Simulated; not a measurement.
Method: DFT PBE, scalar-relativistic, plane waves, PAW, and for the lanthanide a 4f-in-core norm-conserving potential. Settings: cutoff 660 eV, Γ-centred meshes spaced at most about 0.3 Å⁻¹, and about 0.25 Å⁻¹ or finer for metals (2π included), Gaussian smearing. No spin polarisation.

Each guess is relaxed in cell and atoms at zero pressure, on a coarse mesh first where it starts far from rest and then on a converged one. The steps can't lower the symmetry of the start, but it can rise. Energies are static (0 K, no zero-point motion).

Two unrelaxed guesses for Pr₃BeSb:

A.

```yaml
crystal:
  lattice:
    - [4.72291, 0.00000, 0.00000]
    - [0.00000, 4.72291, 0.00000]
    - [0.00000, 0.00000, 4.72291]
  atoms:
    - { symbol: Pr, position: [0.00000, 0.50000, 0.50000] }
    - { symbol: Pr, position: [0.50000, 0.00000, 0.50000] }
    - { symbol: Pr, position: [0.50000, 0.50000, 0.00000] }
    - { symbol: Be, position: [0.00000, 0.00000, 0.00000] }
    - { symbol: Sb, position: [0.50000, 0.50000, 0.50000] }
```

B.

```yaml
crystal:
  lattice:
    - [4.68083, 0.00000, 0.00000]
    - [0.00000, 4.68083, 0.00000]
    - [0.00000, 0.00000, 4.68083]
  atoms:
    - { symbol: Pr, position: [0.50000, 0.50000, 0.00000] }
    - { symbol: Pr, position: [0.00000, 0.50000, 0.50000] }
    - { symbol: Pr, position: [0.50000, 0.00000, 0.50000] }
    - { symbol: Be, position: [0.50000, 0.50000, 0.50000] }
    - { symbol: Sb, position: [0.00000, 0.00000, 0.00000] }
```

Problem. Do they relax into the same structure? If not, which is lower?

Solution. No. B ends lower, by 0.66 eV/atom. A: Pm-3m at 21.1 Å³/atom → Pm-3m (antiperovskite type) at 40.9 Å³/atom; B: Pm-3m at 20.5 Å³/atom → Pm-3m (antiperovskite type) at 30.4 Å³/atom. Counting Be or Pr atoms around Sb (for each partner element, those within 1.25 times its shortest distance or 1.15 times the sum of covalent radii, where it is the nearest in units of that sum or under 1.3), the end of A has Sb 6 and the end of B has Sb 12. End of A. Conventional cell: a = 5.893 Å. Pr is surrounded by 2 Sb at 2.95 Å, 4 Be at 4.17 Å and 8 Pr at 4.17 Å; Be is surrounded by 12 Pr at 4.17 Å; around Sb lie 6 Pr at 2.95 Å. End of B. Conventional cell: a = 5.334 Å. Pr is surrounded by 2 Be at 2.67 Å, 4 Sb at 3.77 Å and 8 Pr at 3.77 Å; Be has 6 Pr at 2.67 Å; Sb is surrounded by 12 Pr at 3.77 Å.

Ends held by symmetry can be saddle points. Spin–orbit coupling, which can matter for Sb, is left out.

The lanthanide is trivalent by construction, without f bands, f moments or other valences.
